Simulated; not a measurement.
**GdMg (CsCl type): zero-pressure volume and bulk modulus with revPBE**

One table from this session's results is given with a row withheld; the runs are named, their logs left out.

Computed with an electronic-structure code (DFT revPBE with U = 6 eV on Gd 4f, scalar-relativistic, plane waves, PAW, unless a step's input says otherwise).

2 further runs of the same task are left out: 1 that didn't finish, 1 set aside as unsound or not needed.

## Starting point

Symmetry: Pm-3m, No. 221, cubic system. Conventional cell: a = 3.824 Å, b = 3.824 Å, c = 3.824 Å, α = 90.00°, β = 90.00°, γ = 90.00°. Gd (site symmetry m-3m) is surrounded by 8 Mg at 3.31 Å. Mg (site symmetry m-3m) has 8 Gd at 3.31 Å as nearest neighbours.

Structure file:

```xyz
2
Lattice="3.8240 0.0000 0.0000 0.0000 3.8240 0.0000 0.0000 0.0000 3.8240" Properties=species:S:1:pos:R:3 pbc="T T T"
Gd    0.0000    0.0000    0.0000
Mg    1.9120    1.9120    1.9120
```

This cell comes from an earlier session at PBE+U (U_eff = 6 eV on Gd 4f): 27.959 Å³/atom at 0.19 GPa, on a 8×8×8 mesh, no gap, moments in the atoms' spheres Gd 7.38; Mg 0.06 μB.

Set-up of the first run:

File input.yaml:

```yaml
crystal:
  lattice:
    - [3.8239986272, 0.0, 0.0]
    - [0.0, 3.8239986272, 0.0]
    - [0.0, 0.0, 3.8239986272]
  atoms:
    - { symbol: Gd, position: [0.0, 0.0, 0.0], spin: 8.12 }
    - { symbol: Mg, position: [0.5, 0.5, 0.5] }
basis:
  ecutwfc: 420
  ecutrho_ratio: 4
kpoints:
  mp_grid: { grid: [8, 8, 8] }
hamiltonian:
  xc: revpbe
  hubbard: { sites: [{ species: Gd, l: f, u_eff: 6.0 }] }
scf:
  occupations: { method: gaussian, width: 0.05 }
  lower_state_search: "off"
output:
  forces: true
  stress: true
  eigenvalues: true
  populations: true
  hubbard: { sites: [{ species: Gd, l: f }] }
magnetization:
  spin_polarized: true
checkpoint:
  read: start.run
  write: ck
  compress: false
  write_wavefunctions: false
  write_every: 100000
```

start.run holds the state of a PBE+U run on this cell.

Command:

```
$ dft run input.yaml --threads 4 --pin off --max-ram 6144MiB --backend cpu --events-out ev --progress --plain --runs-dir out
```

Among the steps run: At the given cell; Stepping to 28.215 Å³/atom; Stepping to 28.950 Å³/atom; Volume × 0.98 of the new zero; Volume × 1.02 of the new zero; Volume × 0.96 of the new zero; Volume × 1.04 of the new zero.

One of the session's tables, all rows but one given; the rest of the session is left out.

It belongs to the step «Energy and pressure against volume». 

```
volume (Å³/atom)  energy (meV/atom)  pressure (GPa)
          27.792               5.72            1.63
          28.371                  ?               ?
          28.950               0.00           -0.03
          29.529               1.44           -0.77
          30.109               5.45           -1.45
```

**Question.** Estimate the row for volume (Å³/atom) = 28.371.

Worked estimate for «energy (meV/atom)». A straight line through the neighbours (27.792, 5.72) and (28.950, 0.00) gives 5.72 + (0.00 − 5.72) × (28.371 − 27.792) / (28.950 − 27.792) = 2.86; a parabola fitted to 3 rows on both sides gives 1.43.

As computed: energy (meV/atom): 1.36; pressure (GPa): 0.77. In «energy (meV/atom)» the line misses by +1.50 and the parabola by +0.07.

Limits of these values: Warnings in the runs' records: filled band counts differ across k points, stability check not made.

Wall time of the runs with 2 atoms in the input, where recorded: PBE+U single point, 2.4 s; revPBE+U single point (7 runs), 2.1 to 3.5 s each. They ran on 4 threads of Arm Neoverse V1. This isn't a like-for-like benchmark. The hosts were shared with other jobs. The program was a development build.
